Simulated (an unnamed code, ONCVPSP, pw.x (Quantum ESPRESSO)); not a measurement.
**pw.x on fcc Ag: one setting changed**

Potential: optimised norm-conserving Vanderbilt (ONCV), ONCVPSP 4.0.1, PBEsol; core [Ar] 3d10, reference 4s2 4p6 4d10 5s1; waves: 4s+5s: rc 1.30 bohr, ncon 3, nbas 7, qcut 8.7 1/bohr, 2 projectors; 4p: rc 1.60 bohr, ncon 4, nbas 7, qcut 8.5 1/bohr, 2 projectors, debl 0.5 Ha; 4d: rc 1.70 bohr, ncon 4, nbas 9, qcut 9.5 1/bohr, 2 projectors, debl 0.9 Ha; local part: polynomial inside 1.10 bohr (lpopt 5, dvloc0 0 Ha); core correction: Teter function fitted to the true core (icmod 2), fcfact 0.65. In the p channel the program set the typed energies aside and used -2.150, 0.250 Ha.

The reference run (k-mesh 14³, cutoffs 85/340 Ry, Fermi–Dirac 0.01 Ry, mixing_beta 0.4, conv_thr 1e-9, no spin) gives -0.48 GPa at 16.727 Å³/atom, where all-electron LAPW gives -0.47 GPa. This run, with its own iteration cap, changes degauss to 1e-05, a wrong or extreme entry chosen on purpose.

```
&control
  calculation='scf', prefix='x', pseudo_dir='./', outdir='./tmp', tstress=.true., disk_io='none'
/
&system
  ibrav=0, nat=1, ntyp=1, ecutwfc=85, ecutrho=340, nbnd=18,
  occupations='smearing', smearing='fd', degauss=1e-05
/
&electrons
  conv_thr=1e-09, mixing_beta=0.4, electron_maxstep=70
/
ATOMIC_SPECIES
Ag 1.0 Ag.UPF
CELL_PARAMETERS angstrom
  0.00000000 2.02984412 2.02984412
  2.02984412 0.00000000 2.02984412
  2.02984412 2.02984412 0.00000000
ATOMIC_POSITIONS crystal
Ag 0.0000 0.0000 0.0000
K_POINTS automatic
14 14 14 0 0 0
```

```bash
pw.x < Ag.scf.in > Ag.scf.out
```

Q: How does the run end?

A: It converges in 9 iterations; the free energy moves by +8.0 meV/atom and the pressure by -0.16 GPa. With next to no smearing the run approaches the zero-width result on this mesh, which converges more slowly with k-points.

```
Message from routine setup:
     using ibrav=0 with symmetry is DISCOURAGED, use correct ibrav instead
     lattice parameter (alat)  =       5.4247  a.u.
     unit-cell volume          =     112.8794 (a.u.)^3
     number of electrons       =        19.00
     number of Kohn-Sham states=           18
     kinetic-energy cutoff     =      85.0000  Ry
     charge density cutoff     =     340.0000  Ry
     scf convergence threshold =      1.0E-09
     Exchange-correlation= PBESOL
     number of k points=   104  Fermi-Dirac smearing, width (Ry)=  0.0000
     iteration #  1     ecut=    85.00 Ry     beta= 0.40
     total energy              =    -332.76437397 Ry
     estimated scf accuracy    <       0.07385065 Ry
     iteration #  2     ecut=    85.00 Ry     beta= 0.40
     total energy              =    -332.78015748 Ry
     estimated scf accuracy    <       0.00271091 Ry
     iteration #  3     ecut=    85.00 Ry     beta= 0.40
     total energy              =    -332.78016197 Ry
     estimated scf accuracy    <       0.00068897 Ry
     [... 3 iterations left out ...]
     iteration #  7     ecut=    85.00 Ry     beta= 0.40
     total energy              =    -332.78022323 Ry
     estimated scf accuracy    <       0.00000062 Ry
     iteration #  8     ecut=    85.00 Ry     beta= 0.40
     total energy              =    -332.78022337 Ry
     estimated scf accuracy    <          1.0E-09 Ry
     iteration #  9     ecut=    85.00 Ry     beta= 0.40
     the Fermi energy is    17.6458 ev
!    total energy              =    -332.78022337 Ry
     estimated scf accuracy    <          7.3E-10 Ry
     smearing contrib. (-TS)   =      -0.00000012 Ry
     The total energy is F=E-TS. E is the sum of the following terms:
     one-electron contribution =    -117.78366158 Ry
     hartree contribution      =      70.13416176 Ry
     xc contribution           =     -69.38513371 Ry
     ewald contribution        =    -215.74558972 Ry
     convergence has been achieved in   9 iterations
          total   stress  (Ry/bohr**3)                   (kbar)     P=       -6.43
     Message from routine punch:
     Nothing written, as per user request (disk_io='none')
```

The run took about 18 s on one core of a shared host (Intel(R) Xeon(R) 6975P-C, 192 threads, 1512 GiB, load 54).

Quantum ESPRESSO was version 7.5.
